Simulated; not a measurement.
WO$_{2}$: reading a single point

```yaml
crystal:
  lattice:
    - [4.80092, 0.00000, 0.00000]
    - [0.00000, 4.80092, 0.00000]
    - [0.00000, 0.00000, 3.15589]
  atoms:
    - { symbol: W, position: [0.00000, 0.00000, 0.00000] }
    - { symbol: W, position: [0.50000, 0.50000, 0.50000] }
    - { symbol: O, position: [0.30400, 0.30400, 0.00000] }
    - { symbol: O, position: [0.69600, 0.69600, 0.00000] }
    - { symbol: O, position: [0.80400, 0.19600, 0.50000] }
    - { symbol: O, position: [0.19600, 0.80400, 0.50000] }
```

Method: PBE, with U_eff = 2.09 eV on W d (all-electron-ortho-atomic projectors), spin-orbit coupling; PAW, plane waves to 420 eV, 4×4×6 (shifted by 0.5, 0.5, 0.5 steps) mesh, fermi-dirac occupations (width 0.0254 eV), atoms fixed.

The state carries no moments; the state need not be the lowest.

- Charges: Bader charges in e: W +2.37, O -1.19. In the mean W gives up most and O takes most.
- Electronic structure: It is a metal, with about 3.1 states/eV a cell as the mean within 0.25 eV of the Fermi level, mostly W d (82 %) and O p (16 %).
- Stress: The pressure is -9.5 GPa (compression positive), so with the atoms held at these fractions the cell would first shrink; the forces are large, so a full relaxation may end otherwise. The principal stresses -17.0, -5.7, -5.7 GPa differ, so its shape would change too.
- Forces: The largest is on O4 (and as large on other atoms): 0.95 eV/Å, components (0.67, 0.67, 0.00). It makes 0° with the line to a nearest neighbour, W1 at 2.06 Å, pointing towards it.

Origin: a known structure type with other elements, at an estimated volume, so it need not be a known compound. Caveats: started without moments under time reversal, so no moment could form; the k mesh is coarse if the cell is a metal.

Run time: the run behind this (6 atoms in its input) took 1.7 min of wall time on 2 threads (processor not recorded). The program was a development build.
